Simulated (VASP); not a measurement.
# Settings for C: phonons at the zone centre

C, Fd-3m (no. 227), 2 atoms in the cell. LDA, zone-centre phonons; PAW potentials C (LDA set). VASP 6.6.1.

Wanted: optical modes within 2 cm⁻¹.

Geometry: relaxed with this functional.

POSCAR:
```
C
1.0
    0.0000000000      1.7666812717      1.7666812717
    1.7666812717      0.0000000000      1.7666812717
    1.7666812717      1.7666812717      0.0000000000
C
2
Direct
    0.7500000000      0.7500000000      0.7500000000
    0.5000000000      0.5000000000      0.5000000000
```

The series start from Plane-wave cutoff (eV): 520; k mesh: 10x10x10; SCF threshold (eV): 1e-7; Precision mode: Accurate; Method: finite differences with symmetry (IBRION 6, NFREE 2, POTIM 0.015). Each series keeps the choices made before it, and each single choice may use up half of a tolerance.

## Plane-wave cutoff (eV)

| Plane-wave cutoff (eV) | Optical modes, largest deviation (cm⁻¹) | SCF iterations | Time (s) |
|---|---|---|---|
| 320 | 28.2 | 24 | 4.2 |
| 400 | 2.5 | 23 | 4.4 |
| 520 | 1.1 | 23 | 6.6 |
| 600 | 1.7 | 23 | 9.1 |
| 720 (reference) | 0.0 | 23 | 8.3 |

Chosen: 720; the next looser run is off by more than half of the tolerance, so convergence isn't shown beyond this value.

## k mesh

| k mesh | Optical modes, largest deviation (cm⁻¹) | SCF iterations | Time (s) |
|---|---|---|---|
| 4x4x4 | 28.6 | 23 | 2.2 |
| 6x6x6 | 2.9 | 23 | 3.1 |
| 8x8x8 | 0.3 | 23 | 7.6 |
| 10x10x10 | 0.0 | 23 | 8.3 |
| 14x14x14 (reference) | 0.0 | 23 | 16 |

Chosen: 8x8x8, the loosest value from which every tighter one stays within half of the tolerance.

## SCF threshold (eV)

| SCF threshold (eV) | Optical modes, largest deviation (cm⁻¹) | SCF iterations | Time (s) |
|---|---|---|---|
| 1e-6 | 0.0 | 23 | 4.7 |
| 1e-7 | 0.1 | 23 | 7.6 |
| 1e-8 (reference) | 0.0 | 26 | 5.4 |

Chosen: 1e-6.

## Precision mode

| Precision mode | Optical modes, largest deviation (cm⁻¹) | SCF iterations | Time (s) |
|---|---|---|---|
| Accurate | 0.0 | 23 | 4.7 |
| Normal | 0.1 | 23 | 2.4 |
| Single | 0.2 | 23 | 4.2 |

Chosen: Accurate; Normal would be accurate enough too and is faster here.

## Method

| Method | Optical modes, largest deviation (cm⁻¹) | SCF iterations | Time (s) |
|---|---|---|---|
| finite differences with symmetry (IBRION 6, NFREE 2, POTIM 0.015) | 0.0 | 23 | 4.7 |
| one displacement (NFREE 1) | 0.0 | 17 | 3.9 |
| four displacements (NFREE 4) | 0.5 | 34 | 13 |
| perturbation theory (IBRION 8) | 0.2 | 21 | 8.2 |
| no symmetry (IBRION 5) | 0.0 | 83 | 31 |

Chosen: finite differences with symmetry (IBRION 6, NFREE 2, POTIM 0.015); no other choice that stays within half of the tolerance saves 30 % of the time.

## All choices together

| Input | Optical modes, largest deviation (cm⁻¹) | Time (s) |
|---|---|---|
| program defaults, k mesh 8x8x8 (naive) | 2.0 | 1.5 |
| chosen settings | 0.3 | 4.7 |
| reference settings throughout | 0.0 | 34 |

The chosen settings stay within the tolerance of the reference run, but the reference itself isn't shown to be converged in: Plane-wave cutoff (eV).

Values of the reference run: Optical modes: 1323, 1323, 1323 cm⁻¹.

## The input

INCAR:
```
SYSTEM = C
  ALGO = Normal
  EDIFF = 1E-6
  ENCUT = 720
  GGA = CA
  IBRION = 6
  ISIF = 2
  ISMEAR = 0
  KPAR = 2
  LASPH = .True.
  LCHARG = .False.
  LREAL = .False.
  LWAVE = .False.
  NELM = 120
  NFREE = 2
  NSW = 1
  POTIM = 0.015
  PREC = Accurate
  SIGMA = 0.02
```

KPOINTS:
```
Automatic mesh
0
Gamma
  8 8 8
  0 0 0
```

Commands:
```
cat potpaw_LDA.64/C/POTCAR > POTCAR
mpirun -np 2 vasp_std > vasp.out
```

The naive input happens to agree within the tolerance here, in 1.5 s.

Limits: the cell was relaxed beforehand at a higher cutoff and on a dense mesh; whether these settings would do for relaxing it wasn't tried.

The chosen input took VASP 6.6.1 4.7 s on 2 cores (Intel Xeon Platinum 8488C (Sapphire Rapids)), a shared host.

## An input that fails: too few electronic steps

The SCF loop stops at its limit of 3 steps, so the numbers aren't converged.

Changes against the starting input:
```
- NELM = 120
+ NELM = 3
```
